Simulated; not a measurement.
All numbers below come from DFT PBE, scalar-relativistic, plane waves, PAW. Settings: cutoff 420 eV, Γ-centred meshes spaced at most about 0.3 Å⁻¹, and about 0.25 Å⁻¹ or finer for metals (2π included), Gaussian smearing. No spin polarisation.

Temperature and zero-point effects are left out.

Compare these two cells of Y2F, each relaxed at this level.

1.

```xyz
6
Lattice="5.3085 0.0000 0.0000 0.0000 5.3085 0.0000 0.0000 0.0000 5.3085" Properties=species:S:1:pos:R:3 pbc="T T T"
Y     3.9814    1.3271    1.3271
Y     3.9814    3.9814    3.9814
Y     1.3271    3.9814    1.3271
Y     1.3271    1.3271    3.9814
F     0.0000    0.0000    0.0000
F     2.6543    2.6543    2.6543
```

2.

```xyz
6
Lattice="3.7028 0.0000 0.0000 -1.8514 3.2067 0.0000 0.0000 0.0000 12.2008" Properties=species:S:1:pos:R:3 pbc="T T T"
Y     0.0000    2.1378    1.8350
Y     1.8514    1.0689   10.3658
Y     1.8514    1.0689    4.7170
Y     0.0000    2.1378    7.4838
F     1.8514    1.0689    0.7032
F     0.0000    2.1378   11.4976
```

Task: Which is lower in energy, and by how much?

Result: Cell 1 is lower, by 60 meV/atom. Cell 1 has the cuprite type, space group Pn-3m (No. 224), 24.9 Å³/atom and no gap on its mesh; cell 2 has space group P-3m1 (No. 164), 24.1 Å³/atom and no gap. Counting F atoms around Y (those within 1.25 times the shortest such distance or 1.15 times the sum of covalent radii, 1.27 where that leaves under three; the shortest distance is added where it exceeds 1.18 times the sum of covalent radii; a slash parts the counts of unlike sites), cell 1 has Y 2 and cell 2 has Y 1 from 4.0 Å/4. The lower one is the more open, so pressure narrows the difference. Both come from invented guesses.

Cells relaxed within their symmetry can be saddle points.
